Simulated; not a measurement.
# Br started on an O site in rocksalt MgO, 64 atoms, charge −1

Level of theory: DFT, PBEsol, PAW, plane waves.

Command:

```sh
dft run in.yaml --threads 8 --pin off --max-ram 118750MiB --runs-dir r --events-out ev --progress --plain --backend cuda --devices 0, --max-vram 170GiB
```

The input less its lattice and atoms:

```yaml
crystal:
  symmetry: { detect: false }
kpoints:
  mp_grid: { grid: [1, 1, 1], shift: [0.25, 0.25, 0.25] }
hamiltonian:
  xc: pbesol
total_charge: -1
scf:
  occupations: { method: fermi_dirac, width: 0.01 }
relax:
  f_tol: 0.03
  max_steps: 80
  escape_saddle: false
  adjacent_minimum: "off"
output:
  forces: true
  eigenvalues: true
  populations: true
  charged_corrections: { epsilon: 9.8 }
```

Start:

```
O Br Mg
1.0
     8.42881    0.00000    0.00000
     0.00000    8.42881    0.00000
     0.00000    0.00000    8.42881
O Br Mg
31 1 32
Direct
  0.24830 0.00170 0.00120
  0.24858 0.99825 0.49901
  0.24932 0.50180 0.99938
  0.74972 0.00343 0.00191
  0.74635 0.00024 0.50374
  0.74647 0.50572 0.00074
  0.75326 0.50189 0.49835
  0.99891 0.24735 0.99817
  0.00121 0.25090 0.49744
  0.00016 0.75079 0.99866
  0.00270 0.75140 0.49951
  0.50128 0.24650 0.00320
  0.49774 0.25161 0.50079
  0.50627 0.74622 0.99842
  0.49839 0.74663 0.50152
  0.99910 0.00137 0.24723
  0.00038 0.99937 0.74824
  0.00247 0.50311 0.24560
  0.00126 0.50424 0.74836
  0.49849 0.99395 0.24963
  0.50067 0.00006 0.74828
  0.49771 0.49869 0.24933
  0.50084 0.49764 0.75075
  0.25141 0.25092 0.25206
  0.24976 0.24868 0.74869
  0.24863 0.75214 0.24804
  0.24681 0.75474 0.74731
  0.75064 0.25177 0.24768
  0.74748 0.24930 0.74914
  0.74912 0.74626 0.24960
  0.74906 0.75050 0.74781
  0.24998 0.49660 0.50521
  0.99828 0.99736 0.00156
  0.99567 0.00172 0.50481
  0.99882 0.50093 0.99953
  0.00055 0.50093 0.49823
  0.50152 0.00618 0.00257
  0.50158 0.00038 0.49973
  0.49964 0.49789 0.00156
  0.50287 0.49929 0.50412
  0.24873 0.25348 0.99975
  0.24970 0.25037 0.49937
  0.24958 0.75028 0.99825
  0.25384 0.75315 0.50335
  0.74794 0.25073 0.99904
  0.75188 0.25035 0.50063
  0.75401 0.75427 0.99882
  0.75020 0.74868 0.50301
  0.24942 0.00150 0.25396
  0.25340 0.99943 0.75273
  0.25058 0.49738 0.25140
  0.25033 0.50024 0.74563
  0.74583 0.00257 0.24535
  0.74797 0.99756 0.74963
  0.75418 0.50014 0.24993
  0.74936 0.50338 0.75360
  0.99907 0.25342 0.24989
  0.99837 0.25025 0.74592
  0.00073 0.74858 0.25319
  0.00151 0.75145 0.75072
  0.50267 0.24920 0.24656
  0.49826 0.24761 0.74835
  0.50027 0.74889 0.25121
  0.50131 0.74663 0.74764
```

Steps:

```tsv
step	energy less the first (eV)	largest force component (eV/Å)
start	0.000	8.945
1	-4.471	2.152
2	-5.159	0.625
3	-5.218	0.068
4	-5.221	0.014
```

A structure on the way, about -5.16 eV from the start:

```xyz
64
Lattice="8.4288 0.0000 0.0000 0.0000 8.4288 0.0000 0.0000 0.0000 8.4288" Properties=species:S:1:pos:R:3 pbc="T T T"
O     2.1065    0.0018    0.0000
O     2.1028    0.0011    4.2020
O     2.1056    4.2202    8.4270
O     6.3219    0.0020    8.4277
O     6.3222    0.0020    4.2139
O     6.3221    4.2173    8.4282
O     6.3231    4.2221    4.2048
O     0.0090    2.1193    8.4265
O     0.0030    2.1141    4.2146
O     0.0082    6.3153    8.4263
O     0.0046    6.3191    4.2143
O     4.2055    2.1169    0.0002
O     4.2107    2.1140    4.2141
O     4.2059    6.3148    8.4263
O     4.2097    6.3198    4.2153
O     0.0078    0.0019    2.1151
O     0.0097    0.0024    6.3094
O     0.0047    4.2167    2.1107
O     0.0034    4.2175    6.3161
O     4.2070    0.0003    2.1159
O     4.2039    0.0037    6.3105
O     4.2100    4.2170    2.1099
O     4.2111    4.2171    6.3165
O     2.1060    2.1138    2.1101
O     2.1061    2.1132    6.3166
O     2.1067    6.3187    2.1103
O     2.1063    6.3212    6.3165
O     6.3222    2.1185    2.1162
O     6.3217    2.1205    6.3104
O     6.3223    6.3142    2.1165
O     6.3210    6.3144    6.3098
Br    2.1061    4.2173    4.2153
Mg    8.4133    0.0011    0.0015
Mg    8.3802    0.0004    4.2145
Mg    8.3796    4.2179    0.0008
Mg    8.1767    4.2169    4.2179
Mg    4.2298    0.0048    0.0010
Mg    4.2648    0.0030    4.2121
Mg    4.2640    4.2185    0.0001
Mg    4.4684    4.2164    4.2166
Mg    2.1050    2.0597    8.4281
Mg    2.1074    1.8555    4.2153
Mg    2.1076    6.3728    0.0017
Mg    2.1108    6.5761    4.2186
Mg    6.3227    2.0938    8.4270
Mg    6.3225    2.0605    4.2136
Mg    6.3220    6.3402    0.0009
Mg    6.3223    6.3719    4.2136
Mg    2.1059    0.0010    2.0597
Mg    2.1073    0.0021    6.3709
Mg    2.1069    4.2146    1.8534
Mg    2.1055    4.2157    6.5736
Mg    6.3227    0.0016    2.0900
Mg    6.3211    0.0009    6.3361
Mg    6.3232    4.2182    2.0594
Mg    6.3221    4.2179    6.3709
Mg    8.4278    2.1091    2.1081
Mg    8.4283    2.1087    6.3207
Mg    0.0024    6.3226    2.1106
Mg    0.0016    6.3244    6.3217
Mg    4.2156    2.1113    2.1053
Mg    4.2144    2.1097    6.3200
Mg    4.2145    6.3239    2.1072
Mg    4.2153    6.3240    6.3225
```

End:

```
O Br Mg
1.0
     8.42881    0.00000    0.00000
     0.00000    8.42881    0.00000
     0.00000    0.00000    8.42881
O Br Mg
31 1 32
Direct
  0.25001 0.00028 0.99993
  0.25000 0.00028 0.49992
  0.25001 0.50028 0.99993
  0.75000 0.00029 0.99992
  0.75001 0.00028 0.49993
  0.75001 0.50028 0.99993
  0.75001 0.50028 0.49992
  0.00028 0.25055 0.99991
  0.99943 0.24970 0.49971
  0.00042 0.74987 0.99993
  0.99908 0.75121 0.49996
  0.49960 0.25069 0.99993
  0.50093 0.24936 0.49990
  0.49974 0.75001 0.99995
  0.50059 0.75085 0.50015
  0.00028 0.00026 0.25020
  0.00041 0.00028 0.74953
  0.99938 0.50004 0.24931
  0.99914 0.50029 0.75079
  0.49961 0.00028 0.25033
  0.49973 0.00030 0.74964
  0.50089 0.50027 0.24906
  0.50064 0.50052 0.75056
  0.24980 0.24974 0.24939
  0.24999 0.24931 0.75090
  0.25003 0.75125 0.24896
  0.25022 0.75082 0.75047
  0.74999 0.25054 0.25019
  0.75001 0.25070 0.74951
  0.75001 0.74987 0.25034
  0.75003 0.75001 0.74966
  0.25002 0.50028 0.49993
  0.99814 0.00026 0.99990
  0.99456 0.00032 0.49986
  0.99457 0.50022 0.99994
  0.97219 0.50039 0.49999
  0.50187 0.00030 0.99994
  0.50545 0.00024 0.49997
  0.50545 0.50035 0.99991
  0.52784 0.50018 0.49984
  0.24995 0.24483 0.99997
  0.25011 0.22245 0.50005
  0.25006 0.75573 0.99988
  0.24988 0.77811 0.49977
  0.74999 0.24842 0.99990
  0.75004 0.24484 0.49985
  0.75003 0.75214 0.99994
  0.74998 0.75573 0.49998
  0.24995 0.00032 0.24447
  0.25006 0.00024 0.75537
  0.25008 0.50042 0.22210
  0.24994 0.50015 0.77776
  0.74999 0.00026 0.24805
  0.75002 0.00031 0.75178
  0.75003 0.50022 0.24448
  0.74999 0.50035 0.75536
  0.99954 0.24982 0.24945
  0.99964 0.24991 0.75030
  0.99964 0.75065 0.24955
  0.99963 0.75065 0.75029
  0.50038 0.24991 0.24955
  0.50037 0.24991 0.75029
  0.50037 0.75065 0.24955
  0.50048 0.75074 0.75039
```

The calculation finished and met its thresholds.

Time: 5 s of wall time on one NVIDIA GB200 with 8 processor threads, on a host shared with other runs; peak host memory 1.8 GiB.

**Question.** How much energy did the relaxation gain, and which atom moved most?

**Answer.** 5.22 eV in 4 steps, from a start with small random displacements; atom 52 (Mg) moved 0.27 Å, the median atom 0.04 Å (drift of the whole cell removed).

The one k point has no symmetry partners, which can distort the end along one axis.
